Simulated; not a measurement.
Theory: DFT PBE, scalar-relativistic, plane waves, PAW, and for the lanthanide a 4f-in-core norm-conserving potential. Settings: cutoff 690 eV, Γ-centred meshes spaced at most about 0.3 Å⁻¹, and about 0.25 Å⁻¹ or finer for metals (2π included), Gaussian smearing. No spin polarisation.

All energies are static (0 K, no zero-point motion).

Compare these two cells of Li3Tm, each relaxed at this level.

A.

Space group Pm-3m (No. 221). a = 4.560 Å, b = 4.560 Å, c = 4.560 Å, α = 90.00°, β = 90.00°, γ = 90.00°
```tsv
atom	site	symmetry	x	y	z
Li	3c	4/mm.m	0.5000	0.0000	0.5000
Tm	1a	m-3m	0.0000	0.0000	0.0000
```

B.

Space group P6/mmm (No. 191). a = 5.822 Å, b = 5.822 Å, c = 3.165 Å, α = 90.00°, β = 90.00°, γ = 120.00°
```tsv
atom	site	symmetry	x	y	z
Li	3g	mmm	0.5000	0.0000	0.5000
Tm	1a	6/mmm	0.0000	0.0000	0.0000
```

**Question.** Which form is favoured at zero pressure, and by what margin per atom?

**Answer.** B is lower, by 88 meV/atom. A has the Cu3Au (L1_2) type, space group Pm-3m (No. 221), 23.7 Å³/atom and no gap on its mesh; B has space group P6/mmm (No. 191), 23.2 Å³/atom and no gap. Counting all near atoms (those within 1.25 times the shortest distance at each site), A has Li 12, Tm 12 and B has Li 10, Tm 14. Even the lower one lies +0.17 eV/atom against the reference forms of the elements (uncorrected), so neither is stable at this level. Both come from invented guesses. Shaken at random and relaxed again, B came back. The lowest form computed isn't among them: it has space group P4/mmm (No. 123), 22.2 Å³/atom and lies 56 meV/atom below the best shown.

Cells without such a test can be saddle points. Some candidate types were left out of the draw beforehand, so a known form may be missing.

The lanthanide is trivalent by construction, without f bands, f moments or other valences.
